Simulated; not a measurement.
**Ga2N: computed properties**

The calculation used DFT PBE, scalar-relativistic, plane waves, PAW.

Plane waves to 420 eV, a k mesh through Γ of 14×14×14 on the computed 3-atom cell and Gaussian smearing (0.10 eV); no spin polarisation.

The structure is relaxed at this level of theory with its symmetry kept, and needn't be the ground state of this composition.

```xyz
3
Lattice="0.0000 2.8804 2.8804 2.8804 0.0000 2.8804 2.8804 2.8804 0.0000" Properties=species:S:1:pos:R:3 pbc="T T T"
Ga    2.8804    2.8804    2.8804
Ga    1.4402    1.4402    1.4402
N     0.0000    0.0000    0.0000
```

| Quantity | Value |
| --- | --- |
| Space group | F-43m (No. 216) |
| Volume per atom | 15.93 Å³ |
| Formation energy from the elements' standard states (uncorrected) | +1.060 eV/atom |
| Kohn–Sham band gap | none (metal) |
| Density of states at the Fermi level | 1.6 states/eV per cell |
| Orbital (Löwdin) character within 0.5 eV of the Fermi level | N 2p 52 %, Ga 4s 22 %, Ga 4p 21 % |
| Bader charge by site (e) | Ga (1 in the cell) 0.36, Ga (1 in the cell) 0.61, N (1 in the cell) -0.97 |

Another cell of Ga2N relaxed alike, in P-3m1, lies 0.92 eV/atom lower, so this cell isn't the stable form at this level.

The cell was found from a structure generator's guess, not taken from experiment. Löwdin shares on free-atom orbitals overweight diffuse shells.

Wall times with 3 atoms in the input, where recorded: PBE cell relaxation (2 runs), 28 to 51 s each; PBE single point, 46 s. They ran on one thread of Arm Neoverse V1. Launch command: `dft run input.yaml --threads 1 --pin off --max-ram 2560MiB --backend cpu --events-out ev --progress --plain --runs-dir out`. The times give a sense of scale, and aren't a controlled comparison. The hosts were shared, and the program was a development build.
